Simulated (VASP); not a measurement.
Write the native input for VASP 6.6.1 that does the following.

* Task: electrostatic potential
* Functional: LDA
* Potentials or basis: VASP PAW LDA potentials, release 64 (Si, C)
* Cutoff: 520 eV
* k mesh: 6 × 4 × 1
* Occupations: gaussian, width 0.05 eV
* Spin: no spin polarisation
* Further INCAR settings: ALGO = Fast; EDIFF = 1e-07

The structure of Si3C (an interface model) lies in POSCAR:

```
Si3C                                    
1.0
    3.4640085065      0.0000000000      0.0000000000
    0.0000000000      4.8988478100      0.0000000000
    0.0000000000      0.0000000000     28.4927361828
  Si              C             
    24     8
Direct
     0.0000000000000000    0.0434595505968068    0.0185624343774900
     0.5000000000000000    0.5460138506350358    0.0986226376293247
     0.0000000000000000    0.2470104834361885    0.0929901780891701
     0.5000000000000000    0.7423095341535245    0.0256517398316085
     0.0000000000000000    0.0473377433604961    0.1671567745208204
     0.5000000000000000    0.5471568861983066    0.2440126571936687
     0.0000000000000000    0.2497235478330091    0.2409041581314730
     0.5000000000000000    0.7523722627549031    0.1710635355129916
     0.0000000000000000    0.0467057436524116    0.3141995464006599
     0.5000000000000000    0.5468560229645031    0.3909719338757824
     0.0000000000000000    0.2520556998537149    0.3870746224955072
     0.5000000000000000    0.7496797736247006    0.3172995179995060
     0.0000000000000000    0.0460336199330757    0.4594877444791801
     0.5000000000000000    0.5437047681012276    0.5393049866837833
     0.0000000000000000    0.2426130597017363    0.5323575524551414
     0.5000000000000000    0.7473252937237593    0.4649772874146089
     0.0000000000000000    0.9606941326623578    0.5976087747389670
     0.5000000000000000    0.4751394020414825    0.6470926849866694
     0.0000000000000000    0.9799173920646472    0.7000550065641582
     0.5000000000000000    0.4807302347494262    0.7525043070936488
     0.0000000000000000    0.9807551112569980    0.8052549491951896
     0.5000000000000000    0.4801478736046416    0.8577155470185439
     0.0000000000000000    0.9752158818702480    0.9106846616395297
     0.5000000000000000    0.4607469379419394    0.9602723488980156
     0.0000000000000000    0.2312944365707085    0.6471837439949788
     0.5000000000000000    0.7394758616012342    0.5969114773325288
     0.0000000000000000    0.2291411666541874    0.7525817444926012
     0.5000000000000000    0.7281582440543946    0.6996118955945101
     0.0000000000000000    0.2283721537157579    0.8581478633759634
     0.5000000000000000    0.7293000780371252    0.8051870471932986
     0.0000000000000000    0.2392306860390670    0.9609326627595939
     0.5000000000000000    0.7313225666123846    0.9106164988310713
```

These files were run (other wordings do the same):

INCAR

```
SYSTEM = Si3C
PREC = Accurate
ENCUT = 520
EDIFF = 1E-7
ISMEAR = 0
SIGMA = 0.05
LREAL = .False.
LASPH = .True.
NELM = 100
ALGO = Fast
ISIF = 2
LWAVE = .False.
LCHARG = .True.
GGA = CA
LVHAR = .True.
KPAR = 8
```

KPOINTS

```
Automatic mesh
0
Gamma
  6 4 1
  0 0 0
```

Potentials or basis: VASP PAW LDA potentials, release 64 (Si, C).

Run with:

```sh
$ cat potpaw_LDA.64/Si/POTCAR potpaw_LDA.64/C/POTCAR > POTCAR
$ mpirun -np 8 vasp_std > vasp.out
```

Results of the run:

```
Pressure               : -7.0 GPa
Largest force          : 0.020 eV/Å
Band gap on the k mesh : none (metal or under the smearing width)
```

Wall time 3.4 min on 8 MPI ranks on Intel(R) Xeon(R) Platinum 8488C (Sapphire Rapids) (shared host), peak memory 0.55 GiB a rank.
